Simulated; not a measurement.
Crystal: ZrO2, fluorite type, 3 atoms in the cell.

Theory: r²SCAN, all-electron LAPW, point nucleus.

k-mesh 12×12×12 Γ-centred; Fermi–Dirac smearing of 0.1 eV; no spin polarisation.

| V (Å³/atom) | a (Å) | E − E(min) (meV/atom) | P (GPa) |
| --- | --- | --- | --- |
| 10.266 | 4.9758 | 41.56 | 19.84 |
| 10.601 | 5.0293 | 10.97 | 9.70 |
| 10.936 | 5.0817 | 0.00 | 1.03 |
| 11.270 | 5.1330 | 5.77 | -6.37 |
| 11.605 | 5.1834 | 25.85 | -12.69 |

Q: Fit a third-order Birch–Murnaghan equation of state to the energies.

A: V₀ = 10.979 Å³/atom (a₀ = 5.088 Å), B₀ = 257 GPa, B₀′ = 4.16.

This cubic structure is a model: it isn't the usual form of the substance at ambient conditions, and such phases are metastable or hypothetical.
